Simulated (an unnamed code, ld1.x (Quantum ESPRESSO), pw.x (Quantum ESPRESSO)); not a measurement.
# From atom to crystal: PAW potential for Pr (Z = 59)

```json
{"Element": "Pr (Z = 59)", "Generator": "ld1.x (Quantum ESPRESSO) 7.5", "Type": "PAW", "Functional": "PBE", "Relativity": "scalar-relativistic", "Frozen core": "[Kr] 4d10", "Valence charge": "13", "Reference configuration": "4f2.5 5s2 5p6 5d0.5 6s2 6p0", "Partial waves": "5s (bound): rcut 2.40, rcutus 2.70 bohr; 6s (bound): rcut 2.40, rcutus 2.70 bohr; 5p (bound): rcut 2.75, rcutus 2.90 bohr; 6p (bound, empty): rcut 2.75, rcutus 2.90 bohr; 5d (bound): rcut 3.35, rcutus 4.05 bohr; 5d channel at 1.95 Ry: rcut 3.35, rcutus 4.05 bohr; 4f (bound): rcut 0.95, rcutus 1.25 bohr; 4f channel at 0.2 Ry: rcut 0.95, rcutus 1.25 bohr", "Local potential": "all-electron potential smoothed inside 1.65 bohr (lloc = -1)", "Core correction": "Bessel-smoothed model core inside 1.05 bohr", "Augmentation charge": "BESSEL, radius 0.95 bohr"}
```

Atomic tests: ghost test: ghost state, extra bound levels that the all-electron valence spectrum of the same l lacks: s at -11.7 eV (p not tested); a true bound ghost makes a file unfit for plane-wave use (spherical-Bessel basis up to 400 Ry, 20 bohr box); configuration tests: test run stopped at test 1 of 7 (negative rho); lowest eigenvalue of the overlap operator: -0.29 (p channel); it is negative, so in a basis up to 400 Ry S is not positive definite.

Crystal test: bcc Pr in pw.x 7.5, no spin, 13³ k-points, Fermi–Dirac smearing 0.01 Ry, cutoffs 170/900 Ry. The lattice is a test structure that the element need not adopt, and mesh and smearing are coarse. Spin polarisation and strong correlation are left out, which matters for this element.

pw.x input:

```
&control
  calculation='scf', prefix='x', pseudo_dir='./', outdir='./tmp', tstress=.true., disk_io='low'
/
&system
  ibrav=0, nat=1, ntyp=1, ecutwfc=170, ecutrho=900, nbnd=14,
  occupations='smearing', smearing='fd', degauss=0.01
/
&electrons
  conv_thr=1e-09, mixing_beta=0.4, electron_maxstep=70
/
ATOMIC_SPECIES
Pr 1.0 Pr.UPF
CELL_PARAMETERS angstrom
  -1.84361078 1.84361078 1.84361078
  1.84361078 -1.84361078 1.84361078
  1.84361078 1.84361078 -1.84361078
ATOMIC_POSITIONS crystal
Pr 0.0000 0.0000 0.0000
K_POINTS automatic
13 13 13 0 0 0
```

```bash
pw.x < Pr.scf.in > Pr.scf.out
```

**Question.** How does the run end?

**Answer.** Failed (cdiaghg: S matrix not positive definite). The atomic test gives a lowest overlap eigenvalue of -0.29 in the p channel. The largest radius (4.05 bohr) exceeds half the bond length (3.02 bohr), so the spheres overlap, which is one possible source of error among others. Note: ghost state, extra bound levels that the all-electron valence spectrum of the same l lacks: s at -11.7 eV (p not tested). A true bound ghost makes a file unfit for plane-wave use. Its overlap operator is not positive definite. Atomic configuration tests: test run stopped at test 1 of 7 (negative rho). The log shows:

```
Message from routine setup:
     using ibrav=0 with symmetry is DISCOURAGED, use correct ibrav instead
     lattice parameter (alat)  =       6.0343  a.u.
     unit-cell volume          =     169.1470 (a.u.)^3
     number of electrons       =        13.00
     number of Kohn-Sham states=           14
     kinetic-energy cutoff     =     170.0000  Ry
     charge density cutoff     =     900.0000  Ry
     scf convergence threshold =      1.0E-09
     Exchange-correlation= SLA  PW   PBX  PBC
     number of k points=    84  Fermi-Dirac smearing, width (Ry)=  0.0100
     Error in routine cdiaghg (38):
     S matrix not positive definite
```
